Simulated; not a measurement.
# LaOF (PbFCl type): zero-pressure volume and bulk modulus with RPBE + D4

The task here is to estimate one member of a computed series from the others.

Method: DFT RPBE + D4, scalar-relativistic, plane waves, PAW.

1 further run of the same task is left out (set aside as unsound or not needed).

### The system as given

Symmetry: P4/nmm, No. 129, tetragonal system. Conventional cell: a = 4.019 Å, b = 4.019 Å, c = 6.020 Å, α = 90.00°, β = 90.00°, γ = 90.00°. La (site symmetry 4mm) is surrounded by 4 O at 2.36 Å and 1 F at 2.43 Å. O (site symmetry -4m2) has 4 La at 2.36 Å as nearest neighbours. F (site symmetry 4mm) has 1 La at 2.43 Å as nearest neighbours.

As a file:

```cif
data_structure
_symmetry_space_group_name_H-M 'P 1'
_symmetry_Int_Tables_number 1
_cell_length_a 4.0194
_cell_length_b 4.0194
_cell_length_c 6.0203
_cell_angle_alpha 90.000
_cell_angle_beta 90.000
_cell_angle_gamma 90.000
_cell_volume 97.26
loop_
_atom_site_label
_atom_site_type_symbol
_atom_site_fract_x
_atom_site_fract_y
_atom_site_fract_z
_atom_site_occupancy
La1 La 0.50000 0.00000 0.20605 1
La2 La 0.00000 0.50000 0.79395 1
O1 O 0.00000 0.00000 0.00000 1
O2 O 0.50000 0.50000 0.00000 1
F1 F 0.50000 0.00000 0.60972 1
F2 F 0.00000 0.50000 0.39028 1
```

At PBE, an earlier run found 0.73 GPa for this cell of 16.211 Å³/atom (6×6×4 mesh), gap on the mesh 4.39 eV.

Set-up of the first run:

input.yaml

```yaml
crystal:
  lattice:
    - [4.0194441655, 0.0, 0.0]
    - [0.0, 4.0194441655, 0.0]
    - [0.0, 0.0, 6.0203028594]
  atoms:
    - { symbol: La, position: [0.5, 0.0, 0.2060546514] }
    - { symbol: La, position: [0.0, 0.5, 0.7939453486] }
    - { symbol: O, position: [0.0, 0.0, 0.0] }
    - { symbol: O, position: [0.5, 0.5, 0.0] }
    - { symbol: F, position: [0.5, 0.0, 0.6097241044] }
    - { symbol: F, position: [0.0, 0.5, 0.3902758956] }
basis:
  ecutwfc: 420
  ecutrho_ratio: 4
kpoints:
  mp_grid: { grid: [6, 6, 4] }
hamiltonian:
  xc: rpbe
  dispersion: d4
scf:
  occupations: { method: gaussian, width: 0.05 }
output:
  forces: true
  stress: true
  eigenvalues: true
relax:
  f_tol: 0.02
  max_steps: 40
  cell: { stress_tol: 0.2, fix: [volume] }
```

Run with:

```sh
dft run input.yaml --threads 8 --pin off --max-ram 12288MiB --backend cpu --events-out ev --progress --plain --runs-dir out
```

Among the steps run: At the given cell; Stepping to 16.146 Å³/atom; Stepping to 16.204 Å³/atom; Volume × 0.98 of the new zero; Volume × 1.02 of the new zero; Volume × 0.96 of the new zero; Volume × 1.04 of the new zero.

One table of the session follows, with a row left open; its other results are not shown here.

It belongs to the step «Energy and pressure against volume». 

| volume (Å³/atom) | energy (meV/atom) | pressure (GPa) |
| --- | --- | --- |
| 15.556 | 6.28 | 3.28 |
| 15.880 | ? | ? |
| 16.204 | 0.00 | -0.03 |
| 16.528 | 1.45 | -1.42 |
| 16.852 | 5.60 | -2.63 |

**Question.** Estimate the row for volume (Å³/atom) = 15.880.

Worked estimate for «energy (meV/atom)». A straight line through the neighbours (15.556, 6.28) and (16.204, 0.00) gives 6.28 + (0.00 − 6.28) × (15.880 − 15.556) / (16.204 − 15.556) = 3.14; a parabola fitted to 3 rows on both sides gives 1.61.

As computed: energy (meV/atom): 1.48; pressure (GPa): 1.53. In «energy (meV/atom)» the line misses by +1.66 and the parabola by +0.13.

Run times: 8 of the runs behind this (inputs of 6 atoms) needed 5 to 13 s of wall time each (median 7.8 s), on 8 threads of Arm Neoverse V1. For example: PBE fixed-volume relaxation, 13 s. The hosts were shared, and the program was a development build.
